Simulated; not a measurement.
Level of theory: DFT PBE, scalar-relativistic, plane waves, PAW. The screen uses 420 eV, coarse Γ-centred meshes (up to 0.6 Å⁻¹ on the start cell), Gaussian smearing of 0.2 eV, tolerances of 0.08 eV/Å and 0.8 GPa and 16 steps at most, with the symmetry of each start kept. No spin polarisation. Energies are free energies per atom, good to about 0.1 eV/atom between metallic cells, end volumes are rough, and groups of ends are read at 0.1 Å.

Two unrelaxed guesses for Te₂Mo₂Pt:

A.

```xyz
5
Lattice="5.3433 0.0000 0.0000 0.0000 5.3433 0.0000 0.0000 0.0000 4.8467" Properties=species:S:1:pos:R:3 pbc="T T T"
Te    2.6717    0.0000    2.4714
Te    0.0000    2.6717    2.4714
Mo    2.6717    0.0000    4.8188
Mo    0.0000    2.6717    4.8188
Pt    0.0000    0.0000    2.4269
```

B.

```xyz
5
Lattice="4.5266 0.0000 0.0000 -2.2633 3.9202 0.0000 0.0000 0.0000 8.4340" Properties=species:S:1:pos:R:3 pbc="T T T"
Te    2.2633    1.3067    5.9634
Te    2.2633    1.3067    2.4705
Mo    0.0000    0.0000    2.8887
Mo    0.0000    0.0000    5.5453
Pt    2.2633    1.3067    4.2170
```

Question: Which is lower as given, and which after relaxing?

Answer: As given, A is lower by 4.80 eV/atom. Relaxed, B is lower by 0.72 eV/atom, so the order turns round. A goes from P4mm at 27.7 Å³/atom to P4mm at 24.0 Å³/atom and gains 0.84 eV/atom. B goes from P-6m2 at 29.9 Å³/atom to P-6m2 at 26.2 Å³/atom and gains 6.37 eV/atom. The closest pair in A goes from Te–Mo at 2.35 Å to Mo–Pt at 2.59 Å. The closest pair in B goes from Te–Pt at 1.75 Å to Mo–Mo at 2.46 Å. At the end: counting Te atoms around Mo and Pt (those within 1.25 times the shortest such distance or 1.15 times the sum of covalent radii, 1.27 where that leaves under three), A has Mo 2, Pt 4 and B has Mo 3, Pt 2.

No dispersion correction is applied, so the spacing and binding between layers, chains or molecules are poorly described (P-6m2), and this can change margins and order among such cells. Spin–orbit coupling, which can matter for Pt and Te, is left out.

Of two of the runs behind this (PBE cell relaxation; inputs of 5 atoms), the shorter took 75 s of wall time and the longer 87 s, on one thread of Arm Neoverse V2. Launch command: `dft run input.yaml --threads 1 --pin off --max-ram 2560MiB --backend cpu --events-out ev --progress --plain --runs-dir out`. The hosts were shared, and the program was a development build.
